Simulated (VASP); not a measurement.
Input of a VASP 6.6.1 run:

Contents of INCAR:

```
PREC = Normal
ENCUT = 520
EDIFF = 1E-4
ISMEAR = 0
SIGMA = 0.15
LREAL = Auto
LASPH = True
NELM = 60
ALGO = Fast
ISIF = 3
LWAVE = False
LCHARG = False
GGA = PE
IBRION = 2
NSW = 24
EDIFFG = -0.08
```

The input KPOINTS:

```
Automatic mesh
0
Gamma
  2 2 2
```

File POSCAR:

```
In2GaAs3
1.0
    6.2850000000     -3.6300000000      0.0000000000
    6.2850000000      3.6300000000      0.0000000000
    0.0000000000      0.0000000000      6.8400000000
In Ga As
4 2 6
Direct
    0.1666000000      0.5000000000      0.5000000000
    0.8334000000      0.5000000000      0.0000000000
    0.5000000000      0.8334000000      0.5000000000
    0.5000000000      0.1666000000      0.0000000000
    0.8333000000      0.1667000000      0.5000000000
    0.1667000000      0.8333000000      0.0000000000
    0.8333000000      0.1667000000      0.8750000000
    0.1666000000      0.5000000000      0.8750000000
    0.8334000000      0.5000000000      0.3750000000
    0.1667000000      0.8333000000      0.3750000000
    0.5000000000      0.8334000000      0.8750000000
    0.5000000000      0.1666000000      0.3750000000
```

Potentials or basis: VASP PAW PBE potentials, release 64 (In_d, Ga_d, As).

Run with:

```sh
$ cat potpaw_PBE.64/In_d/POTCAR potpaw_PBE.64/Ga_d/POTCAR potpaw_PBE.64/As/POTCAR > POTCAR
$ mpirun -np 1 vasp_std > vasp.out
```

(1) Estimate the relaxed volume.

(2) What does it give for the space group after relaxing (to 0.05 Å)?

## Answers

(1) 27.77 Å³/atom.

(2) Cmc2_1 (No. 36).

Caveat: the k mesh is coarse (spacing up to 0.50 Å⁻¹), so the values aren't converged.

Time and hardware: the PBE cell relaxation behind this (12 atoms in its input) took 8.9 min on one MPI rank of Intel Xeon Platinum 8259CL (Skylake/Cascade Lake). The host was shared, so the time is rough.
